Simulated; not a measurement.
# Cu2CdGeSe4: the cell at several levels of theory

The task here is to estimate one member of a computed series from the others.

Code: an electronic-structure code. PAW datasets, plane waves, zero pressure. Values at 0 K without nuclear motion; spin polarisation is off, and the phase may be a hypothetical one.

## The cell

Space group I-42m (No. 121), tetragonal; conventional cell a = 5.679 Å, c = 11.359 Å, 22.90 Å³ an atom. Near Cu stand 4 Se at 2.44 Å; near Cd stand 4 Se at 2.45 Å; near Ge stand 4 Se at 2.51 Å; near Se stand 2 Cu at 2.44 Å and 1 Cd at 2.45 Å and 1 Ge at 2.51 Å.

Coordinates:

```
Cu Cd Ge Se
1.0
    -2.83970    2.83970    5.67939
     2.83970   -2.83970    5.67939
     2.83970    2.83970   -5.67939
Cu Cd Ge Se
2 1 1 4
Direct
  0.75000 0.25000 0.50000
  0.25000 0.75000 0.50000
  0.00000 0.00000 0.00000
  0.50000 0.50000 0.00000
  0.88300 0.88300 0.51000
  0.11700 0.62700 0.00000
  0.62700 0.11700 0.00000
  0.37300 0.37300 0.49000
```

The first run:

input.yaml

```yaml
crystal:
  lattice:
    - [-2.839697299, 2.839697299, 5.679394598]
    - [2.839697299, -2.839697299, 5.679394598]
    - [2.839697299, 2.839697299, -5.679394598]
  atoms:
    - { symbol: Cu, position: [0.75, 0.25, 0.5] }
    - { symbol: Cu, position: [0.25, 0.75, 0.5] }
    - { symbol: Cd, position: [0.0, 0.0, 0.0] }
    - { symbol: Ge, position: [0.5, 0.5, 0.0] }
    - { symbol: Se, position: [0.883, 0.883, 0.51] }
    - { symbol: Se, position: [0.117, 0.627, 0.0] }
    - { symbol: Se, position: [0.627, 0.117, 0.0] }
    - { symbol: Se, position: [0.373, 0.373, 0.49] }
kpoints:
  mp_grid: { grid: [6, 6, 6] }
hamiltonian:
  xc: pbe
scf:
  occupations: { method: fermi_dirac, width: 0.02 }
relax:
  f_tol: 0.005
  cell: {}
output:
  write_density: true
  write_potential: true
  elf: true
  volumetric_format: npy
```

Command:

```console
dft run input.yaml --threads 4 --pin off --max-ram 7372MiB --backend cpu --events-out ev --progress --plain --runs-dir out
```

Steps of the session up to this table: Relaxation with PBE; r2SCAN: cell and atoms; PBEsol: cell and atoms; Relaxation with LDA.

One of the session's tables, all rows but one given; the rest of the session is left out.

| level | a (Å) | c (Å) | volume (Å³/atom) |
| --- | --- | --- | --- |
| PBE | 5.836 | 11.238 | 23.918 |
| r2SCAN | 5.772 | 11.092 | 23.095 |
| PBEsol | ? | ? | ? |
| LDA | 5.662 | 10.924 | 21.885 |

**Question.** Estimate the row for PBEsol.

The run gave: a (Å): 5.728; c (Å): 11.033; volume (Å³/atom): 22.628. In the column «a (Å)» it lies between LDA (5.662) and r2SCAN (5.772).

Wall-clock times with 8 atoms in the input: PBEsol relaxation, 61 s; LDA relaxation, 72 s; PBE relaxation, 88 s; r2SCAN relaxation, 2 min. They ran on 4 threads of Arm Neoverse V1. Each time covers all that its run computed. The hosts were shared with other jobs. The program was a development build.
